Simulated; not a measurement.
# InP: projected DOS by orbital

```xyz
4
Lattice="4.2069 0.0000 0.0000 -2.1035 3.6433 0.0000 0.0000 0.0000 6.9032" Properties=species:S:1:pos:R:3 pbc="T T T"
In    0.0000    2.4289    0.0044
In    2.1035    1.2144    3.4559
P     0.0000    2.4289    2.5912
P     2.1035    1.2144    6.0428
```

Atoms are numbered in the order listed.

The cell was built from the wurtzite type and relaxed in the same program, and has space group P6_3mc; it needn't be a known or the stable phase.

Spin–orbit coupling is left out, though it moves levels of the heavy atoms by tenths of an eV or more.

Theory: DFT, PBE, all-electron LAPW, scalar-relativistic.

Sampling and basis: a Γ-centred 11×11×6 k mesh, Fermi–Dirac smearing of 0.05 eV, basis error target 0.5 meV/atom, no spin polarisation.

States per eV for one atom of each kind, in 0.4 eV bins named by their centres, from the valence-band top, projected on a minimal set of Löwdin-orthogonalised atomic shells; orbitals are real harmonics on the Cartesian axes, equal curves share a column, and empty bins are left out, as is all above 4.2 eV, near the top of the computed bands.

In1 5p:

```
# E all pz px=py
-11.2 0.01 0.00 0.00
-10.8 0.05 0.02 0.02
-10.4 0.11 0.04 0.04
-10.0 0.18 0.06 0.06
-9.6 0.32 0.11 0.11
-9.2 0.40 0.13 0.14
-5.6 0.05 0.01 0.02
-5.2 0.10 0.04 0.03
-4.8 0.07 0.02 0.02
-4.4 0.04 0.01 0.01
-4.0 0.03 0.01 0.01
-3.6 0.04 0.01 0.02
-3.2 0.29 0.11 0.09
-2.8 0.30 0.11 0.10
-2.4 0.41 0.12 0.14
-2.0 0.47 0.12 0.18
-1.6 0.54 0.21 0.16
-1.2 0.44 0.16 0.14
-0.8 0.19 0.05 0.07
-0.4 0.06 0.02 0.02
0.0 0.01 0.00 0.00
1.6 0.04 0.02 0.01
2.0 0.32 0.10 0.11
2.4 0.50 0.16 0.17
2.8 0.32 0.08 0.12
3.2 0.13 0.03 0.05
3.6 0.49 0.21 0.14
4.0 0.92 0.35 0.28
```

P3 3p:

```
# E all pz px=py
-10.8 0.01 0.00 0.00
-10.4 0.01 0.00 0.00
-10.0 0.02 0.01 0.01
-9.6 0.03 0.01 0.01
-9.2 0.01 0.01 0.00
-5.6 0.44 0.11 0.16
-5.2 0.65 0.27 0.19
-4.8 0.41 0.13 0.14
-4.4 0.25 0.08 0.08
-4.0 0.17 0.06 0.06
-3.6 0.16 0.04 0.06
-3.2 0.53 0.21 0.16
-2.8 0.57 0.20 0.19
-2.4 0.84 0.24 0.30
-2.0 1.11 0.28 0.41
-1.6 1.46 0.60 0.43
-1.2 1.44 0.53 0.46
-0.8 0.78 0.22 0.28
-0.4 0.39 0.11 0.14
0.0 0.06 0.01 0.03
1.6 0.04 0.01 0.01
2.0 0.22 0.07 0.08
2.4 0.43 0.15 0.14
2.8 0.35 0.12 0.12
3.2 0.19 0.06 0.07
3.6 0.28 0.10 0.09
4.0 0.45 0.16 0.14
```

In1 5s:

```
# E all
-11.2 0.02
-10.8 0.08
-10.4 0.11
-10.0 0.13
-9.6 0.16
-9.2 0.07
-5.6 0.45
-5.2 0.60
-4.8 0.34
-4.4 0.18
-4.0 0.11
-3.6 0.07
-3.2 0.07
-2.8 0.06
-2.4 0.05
-2.0 0.05
-1.6 0.04
-1.2 0.02
-0.8 0.01
1.2 0.01
1.6 0.05
2.0 0.31
2.4 0.50
2.8 0.31
3.2 0.14
3.6 0.15
4.0 0.19
```

P3 3s:

```
# E all
-11.2 0.04
-10.8 0.17
-10.4 0.29
-10.0 0.48
-9.6 0.91
-9.2 1.14
-5.6 0.01
-5.2 0.06
-4.8 0.07
-4.4 0.06
-4.0 0.05
-3.6 0.04
-3.2 0.03
-2.8 0.03
-2.4 0.03
-2.0 0.02
-1.6 0.02
-1.2 0.01
1.6 0.04
2.0 0.18
2.4 0.25
2.8 0.12
3.2 0.03
3.6 0.06
4.0 0.11
```

Time and hardware: the run behind this (4 atoms in its input) needed 2.4 min of wall time on one thread (processor not recorded). The program was a development build.
